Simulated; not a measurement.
The calculation used DFT PBE, scalar-relativistic, plane waves, PAW. Cutoff 420 eV, Γ-centred meshes of about 0.25 Å⁻¹ or finer for metals and 0.3 Å⁻¹ for insulators (2π included), Gaussian smearing. No spin polarisation.

These are static total energies at zero pressure.

Two forms of CaAlBrCl3 were relaxed alike.

A.

```
CELL_PARAMETERS angstrom
4.03337 0.00000 0.00000
-2.01668 3.49300 0.00000
0.00000 0.00000 13.47786
ATOMIC_POSITIONS crystal
Ca 0.00000 0.00000 0.99644
Al 0.33333 0.66667 0.50955
Br 0.66667 0.33333 0.39944
Cl 0.66667 0.33333 0.88912
Cl 0.33333 0.66667 0.10403
Cl 0.00000 0.00000 0.60142
```

B.

```
CELL_PARAMETERS angstrom
6.22280 -2.31122 0.00000
6.22280 2.31122 0.00000
-1.30022 0.00000 6.31263
ATOMIC_POSITIONS crystal
Ca 0.03477 0.03477 0.88058
Al 0.35689 0.35689 0.35679
Br 0.63505 0.63505 0.74994
Cl 0.40966 0.40966 0.03014
Cl 0.17179 0.17179 0.26833
Cl 0.89185 0.89185 0.46422
```

Question: Which would you expect to be lower, and how large is the difference?

Answer: B is lower, by 15 meV/atom. A has space group P3m1 (No. 156), 31.6 Å³/atom and no gap on its mesh; B has space group Cm (No. 8), 30.3 Å³/atom and no gap. Counting Br or Cl atoms around Al and Ca (for each partner element, those within 1.25 times its shortest distance or 1.15 times the sum of covalent radii, where it is the nearest in units of that sum or under 1.3), A has Ca 6, Al 6 and B has Ca 6, Al 4. In A, Ca has 6 Cl at 2.74 Å; Al is surrounded by 3 Cl at 2.64 Å and 3 Br at 2.76 Å; Br has 3 Al at 2.76 Å; Cl on its first site is surrounded by 3 Ca at 2.74 Å; 2 more sites not described. In B, Ca has 1 Cl at 2.73 Å, 2 Br at 2.83 Å and 3 Cl at 2.91–3.05 Å; Al is surrounded by 4 Cl at 2.26–2.43 Å; around Br lie 2 Ca at 2.83 Å; Cl on its first site is surrounded by 1 Al at 2.33 Å and 2 Ca at 3.05 Å; 2 more sites not described. Both come from trial cells of a structure search, whose lowest cell (P1, 31.3 Å³/atom) lies 80 meV/atom below the lower of the two.

The k mesh leaves some 4 meV/atom of noise in the energy of each metallic cell. No dispersion correction is applied, so the spacing and binding between layers, chains or molecules are poorly described (P3m1), and this can change margins and order among such cells. In P3m1, Cm an odd number of electrons in the primitive cell allows no gap without spin; a larger cell or a magnetic state could open one. With atoms moved at random, B (by 80 meV/atom) fell into a lower structure. A had no clear such test and can be a saddle point. Some candidate types were left out of the draw beforehand, so a known form may be missing.

Wall time of the runs, where recorded: PBE cell relaxation (3 runs, 6 to 12 atoms), 80 s to 5.6 min each on 1 to 4 threads; PBE phonon run, 26 min on 3 threads. They ran on Arm Neoverse V1. Launch command of the longest: `dft run input.yaml --threads 3 --pin off --max-ram 7680MiB --backend cpu --events-out ev --progress --plain --runs-dir out`. Each time covers all that its run computed. The hosts were shared, so the times are rough. The program was a development build.
